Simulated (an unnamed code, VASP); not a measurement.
**Cr in VASP and in the unnamed code**

INCAR

```
SYSTEM = Cr
PREC = Accurate ; ENCUT = 600
EDIFF = 1E-7 ; ISMEAR = -1
SIGMA = 0.1 ; LREAL = .FALSE.
LASPH = .TRUE. ; NELM = 100
ALGO = Normal ; ISIF = 3
LWAVE = .FALSE. ; LCHARG = .FALSE.
GGA = PS ; IBRION = 2
NSW = 80 ; EDIFFG = -0.01
```

KPOINTS

```
regular mesh
0
G
  15 15 15
  0 0 0
```

POSCAR

```
Cr
1.0
    0.0000000000      1.8167431579      1.8167431579
    1.8167431579      0.0000000000      1.8167431579
    1.8167431579      1.8167431579      0.0000000000
Cr
1
Direct
    0.0000000000      0.0000000000      0.0000000000
```

Input for the unnamed code:

```yaml
crystal:
  lattice:
    - [0.0, 1.8167431579, 1.8167431579]
    - [1.8167431579, 0.0, 1.8167431579]
    - [1.8167431579, 1.8167431579, 0.0]
  atoms:
    - { symbol: Cr, position: [0.0, 0.0, 0.0] }
hamiltonian:
  xc: pbesol
  pseudopotentials:
    kind: paw
    paw:
      Cr: "pseudopotentials/Cr.paw"
basis:
  ecutwfc: 420
  fft_grid_basis: typed
kpoints:
  mp_grid: { grid: [15, 15, 15], shift: [0, 0, 0] }
magnetization:
  spin_polarized: false
scf:
  occupations: { method: fermi_dirac, width: 0.1 }
relax:
  max_steps: 60
  f_tol: 0.01
  cell: {}
output:
  write_density: true
  write_potential: true
  elf: true
  volumetric_format: npy
```

The cell was built by a generator and needn't be a form met in nature.

Alike in both runs: task relaxation of cell and atoms; functional PBEsol; k mesh 15 × 15 × 15; occupations fermi-dirac, width 0.1 eV; no spin polarisation.

```csv
,VASP,unnamed code
version,VASP 6.6.1,unnamed code
potentials or method,"VASP PAW PBE potentials, release 64 (Cr_pv)","plane waves (420 eV) with PAW, scalar-relativistic"
plane-wave cutoff (eV),600,420
valence electrons in the cell,12,14
```

The unnamed code gave:

| Item | Value |
| --- | --- |
| relaxed volume (Å³/atom) | 11.48 |
| relaxed cell length with the largest relative difference (Å) | 2.532 |
| energy change over the relaxation (meV/atom) | -17 |

Question: Estimate VASP's values.

Answer: Relaxed volume (Å³/atom): 11.45; relaxed cell length with the largest relative difference (Å): 2.530; energy change over the relaxation (meV/atom): -19.

The two sets of potentials don't hold the same shells in valence. The unnamed code warned: «pseudo_functional_mismatch».

Caveats: the PAW data sets were made with another functional, which shifts forces and pressure a little (VASP); the run has no spin polarisation. Spin polarisation is off, so any magnetic state and its effect on volume and gap are missing.
